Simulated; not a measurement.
The calculation used DFT PBE, scalar-relativistic, plane waves, PAW. All cells share a 420 eV cutoff and Γ-centred k meshes spaced at most about 0.3 Å⁻¹ (2π included). No spin polarisation.

These are static total energies at zero pressure.

Two relaxed structures of ScAl3N4:

A.

```
CELL_PARAMETERS angstrom
4.21604 0.00000 0.00000
0.00000 4.21604 0.00000
0.00000 0.00000 4.21604
ATOMIC_POSITIONS crystal
Sc 0.00000 0.00000 0.00000
Al 0.50000 0.00000 0.50000
Al 0.50000 0.50000 0.00000
Al 0.00000 0.50000 0.50000
N 0.00000 0.50000 0.00000
N 0.50000 0.50000 0.50000
N 0.00000 0.00000 0.50000
N 0.50000 0.00000 0.00000
```

B.

```
CELL_PARAMETERS angstrom
3.19357 0.00000 0.00000
0.00000 3.19357 0.00000
0.00000 0.00000 9.08833
ATOMIC_POSITIONS crystal
Sc 0.50000 0.50000 0.50000
Al 0.00000 0.00000 0.76434
Al 0.50000 0.50000 0.00000
Al 0.00000 0.00000 0.23566
N 0.50000 0.00000 0.88255
N 0.00000 0.50000 0.11745
N 0.50000 0.00000 0.35432
N 0.00000 0.50000 0.64568
```

Question: Which form is favoured at zero pressure, and by what margin per atom?

Answer: B is lower, by 134 meV/atom. A has Sc and Al ordered on rock salt sites, space group Pm-3m (No. 221), 9.4 Å³/atom and a gap of 2.11 eV on its mesh; B has Sc and Al ordered on zinc blende sites, space group P-4m2 (No. 115), 11.6 Å³/atom and a gap of 2.62 eV. Counting N atoms around Al and Sc (those within 1.25 times the shortest such distance or 1.15 times the sum of covalent radii), A has Sc 6, Al 6 and B has Sc 4, Al 4. The lower one is the more open, so pressure narrows the difference. In A, Sc has 6 N at 2.11 Å and 12 Al at 2.98 Å; around Al lie 6 N at 2.11 Å, 4 Sc at 2.98 Å and 8 Al at 2.98 Å; around N on a site of symmetry 4/mmm lie 2 Sc at 2.11 Å and 4 Al at 2.11 Å; 1 more site not described. In B, Sc is surrounded by 4 N at 2.07 Å; around Al on a site of symmetry 2mm lie 4 N at 1.92–1.93 Å; N on its first site has 4 Al at 1.92 Å; 2 more sites not described. Both come from invented guesses.

Kohn–Sham gaps at this level usually fall short of measured ones. Cells relaxed within their symmetry can be saddle points.
